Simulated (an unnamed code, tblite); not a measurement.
ZrS2: GFN2-xTB, run from Python

These are simulated results from tblite 0.8.0, not measurements. The cell was built from a prototype and was relaxed with r2SCAN in plane waves (unnamed code). It may be hypothetical. It is a single sheet, repeated along a and b, with vacuum along c. All runs are without spin polarisation.

In-plane lattice: a = 3.578 Å, b = 3.578 Å, γ = 120.0°; thickness between the outer nuclei 3.13 Å. Zr has 6 S at 2.59 Å; S has 3 Zr at 2.59 Å.

tblite solves periodic systems at the zone centre alone, so the script builds a cluster of 3×3×1 conventional cells (27 atoms), which folds in a coarse mesh of k points.

The script, run.py:

```python
import json
from ase import Atoms
from ase.build import make_supercell
from ase.units import Bohr, GPa, Hartree
from tblite.interface import Calculator

atoms = Atoms(['Zr', 'S', 'S'],
              cell=[[3.57777467, 0.0, 0.0], [-1.78888733, 3.09844375, 0.0], [0.0, 0.0, 30.93155]],
              scaled_positions=[[0.333333333, 0.666666667, 0.29096505], [0.666666667, 0.333333333, 0.341495867], [0.666666667, 0.333333333, 0.240434234]],
              pbc=True)
cluster = make_supercell(atoms, [[3, 0, 0], [0, 3, 0], [0, 0, 1]])
calc = Calculator('GFN2-xTB', cluster.numbers, cluster.positions / Bohr, lattice=cluster.cell[:] / Bohr, periodic=cluster.pbc)
calc.set('temperature', 0.02 / Hartree)
calc.set('max-iter', 150)
res = calc.singlepoint()
levels = res.get('orbital-energies') * Hartree
nv = round(res.get('orbital-occupations').sum() / 2)
cells = len(cluster) // len(atoms)
out = {'energy_per_cell': res.get('energy') * Hartree / cells, 'homo': levels[nv - 1], 'lumo': levels[nv],
       'stress': (-res.get('virial') * Hartree / cluster.get_volume() / GPa).tolist(), 'charges': res.get('charges')[:len(atoms)].tolist(), 'electrons': 2 * nv / cells}
json.dump(out, open('results.json', 'w'))
for key, value in out.items():
    print(key, value)
```

Command: `python run.py`.

The log:

```
------------------------------------------------------------
  cycle        total energy    energy error   density error
------------------------------------------------------------
      1     -70.08889198906  -7.0323942E+01   8.2626545E-01
      2     -72.59715706998  -2.5082651E+00   5.8207361E-01
      3     -72.62144885874  -2.4291789E-02   4.1319460E-01
      4     -69.40014045475   3.2213084E+00   5.7340374E-01
      5     -73.15369432062  -3.7535539E+00   8.5645505E-02
      6     -73.14022310448   1.3471216E-02   7.0619633E-02
      7     -73.17617313523  -3.5950031E-02   4.0160919E-02
      8     -73.18993385563  -1.3760720E-02   1.4725602E-02
      9     -73.19117892413  -1.2450685E-03   1.0467949E-02
     10     -73.19166356031  -4.8463618E-04   8.2141581E-03
     11     -73.19217732110  -5.1376079E-04   4.5055258E-03
     12     -73.19237432195  -1.9700085E-04   1.3910480E-03
     13     -73.19239220799  -1.7886040E-05   2.2835156E-04
     14     -73.19239225471  -4.6723954E-08   2.2997240E-04
     15     -73.19239280167  -5.4696199E-07   7.5607379E-05
     16     -73.19239285877  -5.7100522E-08   2.6315377E-05
     17     -73.19239285504   3.7289851E-09   3.2216493E-05
     18     -73.19239286545  -1.0407703E-08   9.4363847E-06
------------------------------------------------------------

energy_per_cell -221.29627292321572
homo -12.992770042007953
lumo -12.082831240036668
stress [[1.699980727286034, -3.2426808436580893e-07, -1.423599781752513e-12], [-3.242680844194093e-07, 1.6999803566963128, 8.418918379467047e-13], [-1.4236255895387681e-12, 8.419313752147081e-13, -0.09143119552187264]]
charges [0.8103740940043718, -0.40518859203872093, -0.40518791930344145]
electrons 16.0
```

The cycle table is in hartree for the whole cluster, and the lines after it are in eV (the energy for one cell). The printed stress is in GPa and positive in compression, and the pressure is its mean diagonal, here averaged over the vacuum too.

GFN2-xTB gives a gap of 0.91 eV. On the same cell, plane-wave PBE (unnamed code, 12×12×1 k points and the special points) gives a gap of 0.96 eV and r2SCAN a gap of 1.27 eV; on shared hosts these took about 13 and 34 core-seconds on the 3-atom cell. Semilocal gaps usually lie below measured ones. xTB was fitted to molecules, so gaps, charges and pressures of solids can be far off, and the gap also depends on the size of the cluster.

xTB was fitted mostly to molecules, and a small cluster samples few k points, so gaps, pressures and kinks along a curve can be far from a solid's.
